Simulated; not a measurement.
The calculation used DFT PBE, scalar-relativistic, plane waves, PAW. Settings: cutoff 420 eV, Γ-centred meshes spaced at most about 0.3 Å⁻¹, and about 0.25 Å⁻¹ or finer for metals (2π included), Gaussian smearing. No spin polarisation.

These are static total energies at zero pressure.

Question: Order these relaxed structures of Bi3O by energy, lowest first, with the energy over the lowest of them.
A.

```
Bi O
1.0
    -2.23712    2.23712    5.05972
     2.23712   -2.23712    5.05972
     2.23712    2.23712   -5.05972
Bi O
3 1
Cartesian
  0.0000 0.0000 5.0597
  2.2371 0.0000 2.5299
  0.0000 2.2371 2.5299
  0.0000 0.0000 0.0000
```

B.

```
Bi O
1.0
     3.33840    0.00000    0.00000
     0.00000    3.33840    0.00000
     0.00000    0.00000    8.73477
Bi O
3 1
Direct
  0.50000 0.50000 0.82391
  0.00000 0.00000 0.50000
  0.50000 0.50000 0.17609
  0.00000 0.00000 0.00000
```

C.

```
Bi O
1.0
     0.00000    3.67758    3.67758
     3.67758    0.00000    3.67758
     3.67758    3.67758    0.00000
Bi O
3 1
Direct
  0.00000 0.00000 0.00000
  0.25000 0.25000 0.25000
  0.75000 0.75000 0.75000
  0.50000 0.50000 0.50000
```

Answer: B (0 meV/atom), C (230 meV/atom), A (324 meV/atom). Forms: B P4/mmm; C BiF3 (D0_3) type, Fm-3m; A I4/mmm. Counting Bi atoms around O (those within 1.25 times the shortest such distance or 1.15 times the sum of covalent radii; a plus sign parts nearer from farther groups; the shortest distance is added where it is long for a bond): B has O 8 from 2.8 Å; C has O 8+6 from 3.2 Å; A has O 12 from 3.2 Å. All come from invented guesses. The lowest form computed isn't among them: it has space group R3 (No. 146), 31.0 Å³/atom and lies 178 meV/atom below the best shown.

These runs have no spin–orbit coupling, which can matter for Bi. In P4/mmm, Fm-3m, I4/mmm an odd number of electrons in the primitive cell allows no gap without spin; a larger cell or a magnetic state could open one. Cells relaxed within their symmetry can be saddle points. Some types were kept out of the candidates beforehand, so the set may lack a known form.
